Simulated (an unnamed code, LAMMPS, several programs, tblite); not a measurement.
Energy against volume for an ordered 4-atom cell of Zn2SeS on the wurtzite lattice (P3m1), at fixed shape and fractional coordinates, computed by several methods (PBE and r2SCAN, where shown, with plane waves in the unnamed code); the cell shown is that of r2SCAN. With free coordinates or axes held, a curve is too stiff, and on another method's shape its minimum isn't the method's own volume. Space group P3m1 (No. 156), trigonal; conventional cell a = 3.903 Å, c = 6.411 Å, 21.14 Å³ an atom. Around S lie 4 Zn at 2.33–2.37 Å; around Se lie 4 Zn at 2.42–2.46 Å; around Zn lie 1 S at 2.33 Å and 3 Se at 2.42 Å; around Zn lie 3 S at 2.37 Å and 1 Se at 2.46 Å. The cell comes from a prototype generator: it can be a known phase or a hypothetical one. Spin polarisation is off. Energies count from each curve's lowest point; fits are third-order Birch-Murnaghan.

```cif
data_structure
_symmetry_space_group_name_H-M 'P 1'
_symmetry_Int_Tables_number 1
_cell_length_a 3.9030
_cell_length_b 3.9030
_cell_length_c 6.4109
_cell_angle_alpha 90.000
_cell_angle_beta 90.000
_cell_angle_gamma 120.000
_cell_volume 84.58
loop_
_atom_site_label
_atom_site_type_symbol
_atom_site_fract_x
_atom_site_fract_y
_atom_site_fract_z
_atom_site_occupancy
S1 S 0.66667 0.33333 0.00093 1
Se1 Se 0.33333 0.66667 0.49783 1
Zn1 Zn 0.66667 0.33333 0.63684 1
Zn2 Zn 0.33333 0.66667 0.11440 1
```

GFN1-xTB (tblite), on the shape of the cell shown, as a cluster of 72 atoms at the zone centre:
```
V (Å³/atom)  E (meV/atom)
     18.607        280.96
     19.876        146.20
     21.144         63.09
     22.413         17.57
     23.681          0.00
```
This method gives a far smaller gap than DFT in a full basis, or none.
The lowest point is an end point, so the minimum isn't bracketed.

PBE, on the shape of its own relaxed cell:
```csv
V (Å³/atom),E (meV/atom)
20.530,17.27
21.185,4.11
21.841,0.00
22.496,3.57
23.151,13.64
```
V₀ = 21.85 Å³ an atom and B₀ = 62 GPa.

GFN2-xTB (tblite), on the shape of the cell shown, as a cluster of 72 atoms at the zone centre:

| V (Å³/atom) | E (meV/atom) |
| --- | --- |
| 18.607 | 156.94 |
| 19.876 | 70.98 |
| 21.144 | 22.34 |
| 22.413 | 0.91 |
| 23.681 | 0.00 |

The lowest point is an end point, so the minimum isn't bracketed.

light PBE (260 eV, its own mesh), on the shape of the cell shown:

| V (Å³/atom) | E (meV/atom) |
| --- | --- |
| 19.453 | 71.06 |
| 20.298 | 21.49 |
| 21.144 | 8.96 |
| 21.990 | 0.00 |
| 22.836 | 3.79 |
| 23.681 | 9.86 |

The points scatter about a smooth fit, as a low cutoff and a light mesh can make them, so no fit is quoted.

CdTeZnSeHgS0.sw (LAMMPS), on the shape of its own relaxed cell:
```
V (Å³/atom)  E (meV/atom)
     20.139         22.91
     20.782          5.34
     21.425          0.00
     22.068          4.80
     22.710         18.37
```
V₀ = 21.42 Å³ an atom and B₀ = 85 GPa.

The runs are scalar-relativistic, without spin-orbit coupling.

Wall-clock times, where recorded: PBE single point in the unnamed code (11 runs, 4 atoms), 0.98 to 2.5 s each on 2 threads. They ran on Arm Neoverse V2. Each time covers all that its run computed. The hosts were shared with other jobs. The unnamed code was a development build.
